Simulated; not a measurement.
Theory: DFT PBE, scalar-relativistic, plane waves, PAW. All cells share a 420 eV cutoff and Γ-centred k meshes spaced at most about 0.3 Å⁻¹ (about 0.25 or finer for metals, 2π included). No spin polarisation.

All energies are static (0 K, no zero-point motion).

Two forms of Hf2Cl5 were relaxed alike.

A. Space group C2/m (No. 12), monoclinic, a = 7.430 Å, b = 13.624 Å, c = 4.349 Å, β = 107.0°. Hf has 7 Cl at 2.56–2.66 Å and 2 Hf at 2.95 Å; around Cl on a site of symmetry 2/m lie 2 Hf at 2.56 Å; around Cl on a site of symmetry 1 lie 3 Hf at 2.60–2.66 Å and 3 Cl at 3.07–3.11 Å.

B. Space group C2/m (No. 12), monoclinic, a = 15.927 Å, b = 3.181 Å, c = 7.136 Å, β = 91.8°. Hf has 8 Cl at 2.56–2.84 Å and 3 Hf at 3.18–3.19 Å; Cl on a site of symmetry m has 4 Hf at 2.69–2.74 Å and 5 Cl at 3.02–3.18 Å; Cl on a second site of symmetry m has 2 Hf at 2.56 Å and 4 Cl at 3.08–3.18 Å; Cl on a site of symmetry 2/m has 4 Hf at 2.84 Å and 6 Cl at 3.11–3.18 Å.

Problem. Which form is favoured at zero pressure, and by what margin per atom?

Solution. A is lower, by 93 meV/atom. A has space group C2/m (No. 12), 30.1 Å³/atom and no gap on its mesh; B has space group C2/m (No. 12), 25.8 Å³/atom and no gap. Counting Cl atoms around Hf (those within 1.25 times the shortest such distance or 1.15 times the sum of covalent radii, 1.27 where that leaves under three), A has Hf 7 and B has Hf 8. Both come from invented guesses.

No dispersion correction is applied, so the spacing and binding between layers, chains or molecules are poorly described (C2/m at 30.1 Å³/atom, C2/m at 25.8 Å³/atom), and this can change margins and order among such cells. These runs have no spin–orbit coupling, which can matter for Hf. In C2/m at 30.1 Å³/atom, C2/m at 25.8 Å³/atom an odd number of electrons in the primitive cell allows no gap without spin; a larger cell or a magnetic state could open one. A magnetic state wasn't ruled out in cells without spin, among them C2/m at 30.1 Å³/atom, C2/m at 25.8 Å³/atom. Cells relaxed within their symmetry can be saddle points.
